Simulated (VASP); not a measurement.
The system is EuN.

```
Eu N
1.0
     0.00000    2.50700    2.50700
     2.50700    0.00000    2.50700
     2.50700    2.50700    0.00000
Eu N
1 1
Direct
  0.50000 0.50000 0.50000
  0.00000 0.00000 0.00000
```

The cell comes from a database or a generator and needn't be the stable form of this composition.

Base run:

| Item | Value |
| --- | --- |
| Program | VASP 6.6.1 |
| Functional | r2SCAN |
| Potentials or basis | VASP PAW PBE potentials, release 64 (Eu, N) |
| Cutoff | 520 eV |
| k mesh | 7 × 7 × 7 |
| Occupations | gaussian, width 0.05 eV |
| Spin | collinear spin, ferromagnetic start |
| Starting moments | [7.0, 0.0] μB |
| Fixed moment | 4 μB |
| Hubbard terms | Eu f U = 6 eV |

Its results: pressure 3.5 GPa; net moment 4.00 μB per cell; site moments Eu +5.30; N -0.75 μB.

**Question.** The run is repeated on the same cell with these changes: fixed moment from 4 μB to none; hubbard terms from Eu f U = 6 eV to Eu f U = 7 eV. What comes out?

**Answer.** Pressure 10.2 GPa; net moment 6.00 μB per cell; site moments Eu +6.35; N -0.53 μB.

Caveats: the PAW data sets were made with another functional, which shifts forces and pressure a little; a cell with one magnetic atom can't hold antiferromagnetic order, which such compounds often take; the moment is held away from its start (some runs); the total moment is fixed, so each spin has its own Fermi level (some runs).

Timing: of two timed runs behind this (r2SCAN+U single point; inputs of 2 atoms), the shorter took 2.3 min of wall time and the longer 2.8 min, on one MPI rank of Intel Xeon 6975P-C (Granite Rapids). Launch command: `mpirun -np 1 vasp_std > vasp.out`. The hosts were shared with other jobs, which can slow a run.
